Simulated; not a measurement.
# AlH3: the cost of one run

Method: DFT PBE, scalar-relativistic, plane waves, PAW.

## 1. The starting structure

The structure is hexagonal, space group P6_3/mmc (No. 194). Conventional cell: a = 4.504 Å, b = 4.504 Å, c = 4.347 Å, α = 90.00°, β = 90.00°, γ = 120.00°. Around Al (site symmetry -6m2) lie 6 H at 1.69 Å. H (site symmetry 2/m) has 2 Al at 1.69 Å as nearest neighbours.

Coordinates:

```
CELL_PARAMETERS angstrom
4.50396 0.00000 0.00000
-2.25198 3.90055 0.00000
0.00000 0.00000 4.34745
ATOMIC_POSITIONS crystal
Al 0.66667 0.33333 0.25000
Al 0.33333 0.66667 0.75000
H 0.50000 0.00000 0.00000
H 0.50000 0.50000 0.00000
H 0.00000 0.50000 0.00000
H 0.50000 0.00000 0.50000
H 0.50000 0.50000 0.50000
H 0.00000 0.50000 0.50000
```

A structure generator made this guess: 6-connected net, bridging atoms on its edges (P6_3/mmc, No. 194). The dimensions are guesses.

## 2. Probe: one point on a coarse mesh

input.yaml

```yaml
crystal:
  lattice:
    - [4.50396152, 0.0, 0.0]
    - [-2.25198076, 3.90054509, 0.0]
    - [0.0, 0.0, 4.34745218]
  atoms:
    - { symbol: Al, position: [0.66666667, 0.33333333, 0.25] }
    - { symbol: Al, position: [0.33333333, 0.66666667, 0.75] }
    - { symbol: H, position: [0.5, 0.0, 0.0] }
    - { symbol: H, position: [0.5, 0.5, 0.0] }
    - { symbol: H, position: [0.0, 0.5, 0.0] }
    - { symbol: H, position: [0.5, 0.0, 0.5] }
    - { symbol: H, position: [0.5, 0.5, 0.5] }
    - { symbol: H, position: [0.0, 0.5, 0.5] }
basis:
  ecutwfc: 420
kpoints:
  mp_grid: { grid: [6, 6, 4] }
hamiltonian:
  xc: pbe
scf:
  occupations: { method: gaussian, width: 0.1 }
  lower_state_search: "off"
output:
  forces: true
  stress: true
  eigenvalues: true
```

The run is started by

```sh
$ dft run input.yaml --threads 1 --pin off --max-ram 2560MiB --backend cpu --events-out ev --progress --plain --runs-dir out
```

What time and memory should one allow on 1 thread of Arm Neoverse V1, shared host?

About 1.5 s, with a peak of 0.29 GiB.
